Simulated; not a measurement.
Trial structures of Hf3TiO3: starts and ends

Theory: DFT PBE, scalar-relativistic, plane waves, PAW. All cells share a 420 eV cutoff and Γ-centred k meshes spaced about 0.3 Å⁻¹ or finer (0.25 for metals, 2π included). No spin polarisation in the final relaxations.

Each guess was relaxed in cell and atoms at zero pressure, within the symmetry of its start. Temperature and zero-point effects are left out. Coordination counts O atoms around Hf and Ti (those within 1.25 times the shortest such distance or 1.15 times the sum of covalent radii; a slash parts the counts of unlike sites).

```csv
guess,made from,start group,V start (Å³/atom),end group,V end (Å³/atom),coordination at the end,gap on mesh (eV),E over the lowest end (meV/atom)
1,a cell proposed by chemical analogy,P4/mmm,13.7,P4/mmm,12.9,"Hf 4/6, Ti 4",0,127
2,random cell,Pm-3m,14.2,?,?,?,?,?
3,random cell,P4mm,14.9,P4mm,13.5,"Hf 3/4, Ti 5",0,0
4,a cell proposed by chemical analogy,P3m1,13.7,P3m1,13.0,"Hf 3/6, Ti 3",0.03,65
```

Guess 2 as it starts:

Space group Pm-3m (No. 221). a = 4.628 Å, b = 4.628 Å, c = 4.628 Å, α = 90.00°, β = 90.00°, γ = 90.00°
```json
{"atom": "Hf", "site": "3c", "symmetry": "4/mm.m", "x": "0.0000", "y": "0.5000", "z": "0.5000"}
{"atom": "Ti", "site": "1a", "symmetry": "m-3m", "x": "0.0000", "y": "0.0000", "z": "0.0000"}
{"atom": "O", "site": "3d", "symmetry": "4/mm.m", "x": "0.5000", "y": "0.0000", "z": "0.0000"}
```

Q: Predict the end of this guess and its energy over the lowest end.

A: It ends in space group Pm-3m (No. 221), with a = 4.481 Å, 12.9 Å³/atom and no gap. It lies 85 meV/atom over the lowest end, above guess 4 and below guess 1. Counting O atoms around Hf and Ti, this end has Hf 4, Ti 6 and the lowest (guess 3) has Hf 3/4, Ti 5.

```cif
data_structure
_symmetry_space_group_name_H-M 'Pm-3m'
_symmetry_Int_Tables_number 221
_cell_length_a 4.4814
_cell_length_b 4.4814
_cell_length_c 4.4814
_cell_angle_alpha 90.000
_cell_angle_beta 90.000
_cell_angle_gamma 90.000
_cell_volume 90.00
loop_
_atom_site_label
_atom_site_type_symbol
_atom_site_symmetry_multiplicity
_atom_site_Wyckoff_symbol
_atom_site_fract_x
_atom_site_fract_y
_atom_site_fract_z
_atom_site_occupancy
Hf1 Hf 3 c 0.00000 0.50000 0.50000 1
Ti1 Ti 1 a 0.00000 0.00000 0.00000 1
O1 O 3 d 0.50000 0.00000 0.00000 1
```

The zero of energy is the elements' standard structures at the same level (O₂ as a molecule); no fitted shifts are applied.

Q: Is the lowest end bound against the elements?

A: Yes: its formation energy is −2.03 eV/atom. Whether it is stable depends on the other phases of the system, which aren't compared here.

Spin–orbit coupling, which can matter for Hf, is left out. With atoms moved at random, P4mm came back. Without a clear test, and held by symmetry: P3m1, Pm-3m and P4/mmm. A lower structure may well exist outside this small set. Some candidate types were left out of the draw beforehand, so a known form may be missing.

Timing: 8 of the runs behind this (PBE cell relaxation; inputs of 7 atoms) took 94 s to 12 min of wall time each (median 4.8 min), on one thread of Intel Xeon at 2.5 GHz (Skylake/Cascade Lake). Launch command: `dft run input.yaml --threads 1 --pin off --max-ram 2560MiB --backend cpu --events-out ev --progress --plain --runs-dir out`. The hosts were shared with other jobs. The program was a development build.
